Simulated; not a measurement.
This trial cell of IrPt₂ was written down by chemical analogy (P-3m1, No. 164). Its size is a guess.

```yaml
crystal:
  lattice:
    - [2.75000, 0.00000, 0.00000]
    - [-1.37500, 2.38157, 0.00000]
    - [0.00000, 0.00000, 6.74000]
  atoms:
    - { symbol: Ir, position: [0.00000, 0.00000, 0.00000] }
    - { symbol: Pt, position: [0.33333, 0.66667, 0.33333] }
    - { symbol: Pt, position: [0.66667, 0.33333, 0.66667] }
```

Level of theory: DFT PBE, scalar-relativistic, plane waves, PAW. Cutoff 420 eV, Gaussian smearing, Γ-centred meshes. Cell and atoms relax first on a coarse mesh, the cell is then made exact in the group found at 0.06 to 0.08 Å, and last on a converged mesh; the steps can't lower the symmetry of their start. A test start found moments, so the last steps have collinear spin.

A guess keeps its type if space group and coordination stay and the shape of the cell changes little (axis ratios within about 15 %, angles within 6°); the volume may change.

Question: Will the relaxed cell still be of the starting type?

Answer: It keeps its type. The symmetry stays P-3m1 (No. 164). The volume per atom grows by 3.7 %, from 14.7 to 15.3 Å³. The shortest distance goes from 2.75 Å (Ir–Pt, Ir–Ir and Pt–Pt) to 2.75 Å (Ir–Pt). The ratio c/a of the conventional cell changes by a factor of 0.99. Counting neighbours within 15 % of an atom's shortest distance, the start has Ir 12, Pt 12 and the end Ir 12, Pt 12.

Energies over the elements count from the elements' standard structures at the same level, with no fitted energy shifts.

Question: At what energy does it end?

Answer: +0.07 eV/atom. It can't be a ground state, since the elements alone are lower.

The last run used collinear spin, a 12×12×6 mesh (in the run's order of axes) for its 3-atom cell and Gaussian smearing of 0.10 eV. Spin–orbit coupling, which can matter for Ir and Pt, is left out. A later test with randomly moved atoms came back to the same energy, though modes that don't fit the test's cell weren't probed. Another cell of the same search, in P4/nmm, lies 54 meV/atom lower, so this cell isn't the stable form at this level.

Wall times, where recorded: PBE single point (3 atoms), 5.8 s; PBE cell relaxation (3 runs, 3 to 6 atoms), 6.4 s to 2 min each. They ran on one thread of Intel Xeon Platinum 8488C (Sapphire Rapids). Launch command: `dft run input.yaml --threads 1 --pin off --max-ram 2560MiB --backend cpu --events-out ev --progress --plain --runs-dir out`. Each time covers all that its run computed. The hosts were shared, and the program was a development build.
